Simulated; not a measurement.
Method: DFT PBE, scalar-relativistic, plane waves, PAW. All cells share a 420 eV cutoff and Γ-centred k meshes spaced at most about 0.3 Å⁻¹ (about 0.25 or finer for metals, 2π included). No spin polarisation.

These are static total energies at zero pressure.

Problem. Which of these relaxed structures of Si2Sb5Se is the lowest in energy?
A.

```cif
data_structure
_symmetry_space_group_name_H-M 'P3m1'
_symmetry_Int_Tables_number 156
_cell_length_a 4.1823
_cell_length_b 4.1823
_cell_length_c 16.6189
_cell_angle_alpha 90.000
_cell_angle_beta 90.000
_cell_angle_gamma 120.000
_cell_volume 251.75
loop_
_atom_site_label
_atom_site_type_symbol
_atom_site_symmetry_multiplicity
_atom_site_Wyckoff_symbol
_atom_site_fract_x
_atom_site_fract_y
_atom_site_fract_z
_atom_site_occupancy
Si1 Si 1 b 0.33333 0.66667 0.08902 1
Si2 Si 1 b 0.33333 0.66667 0.23135 1
Sb1 Sb 1 a 0.00000 0.00000 0.30075 1
Sb2 Sb 1 a 0.00000 0.00000 0.01897 1
Sb3 Sb 1 a 0.00000 0.00000 0.72545 1
Sb4 Sb 1 b 0.33333 0.66667 0.48980 1
Sb5 Sb 1 c 0.66667 0.33333 0.58606 1
Se1 Se 1 b 0.33333 0.66667 0.80261 1
```

B.

```cif
data_structure
_symmetry_space_group_name_H-M 'R-3m:H'
_symmetry_Int_Tables_number 166
_cell_length_a 4.1125
_cell_length_b 4.1125
_cell_length_c 41.3876
_cell_angle_alpha 90.000
_cell_angle_beta 90.000
_cell_angle_gamma 120.000
_cell_volume 606.19
loop_
_atom_site_label
_atom_site_type_symbol
_atom_site_symmetry_multiplicity
_atom_site_Wyckoff_symbol
_atom_site_fract_x
_atom_site_fract_y
_atom_site_fract_z
_atom_site_occupancy
Si1 Si 6 c 0.66667 0.33333 0.08059 1
Sb1 Sb 6 c 0.33333 0.66667 0.04545 1
Sb2 Sb 6 c 0.00000 0.00000 0.11912 1
Sb3 Sb 3 b 0.33333 0.66667 0.16667 1
Se1 Se 3 a 0.00000 0.00000 0.00000 1
```

Solution. A. The other, B, lies 23 meV/atom higher. Forms: A P3m1; B R-3m. Counting Sb or Si atoms around Se (for each partner element, those within 1.25 times its shortest distance or 1.15 times the sum of covalent radii, where it is the nearest in units of that sum or under 1.3): A has Se 3; B has Se 6. A holds Si–Si pairs (shortest 2.37 Å) and Sb–Sb nets (shortest 2.90 Å); in B the shortest Si–Si distance is 4.11 Å and the shortest Sb–Sb distance is 3.08 Å, near bonding range too. Both come from invented guesses. The lowest form computed isn't among them: it has space group P3m1 (No. 156), 31.1 Å³/atom and lies 29 meV/atom below the best shown. Even the lowest of the cells shown lies +0.12 eV/atom against the elements.

The k mesh leaves some 4 meV/atom of noise in the energy of each metallic cell. No dispersion correction is applied, so the spacing and binding between layers, chains or molecules are poorly described (P3m1), and this can change margins and order among such cells. Spin–orbit coupling, which can matter for Sb, is left out. Cells relaxed within their symmetry can be saddle points. Some structure types and database cells were kept out of the candidates from the start, so a known form may be missing.
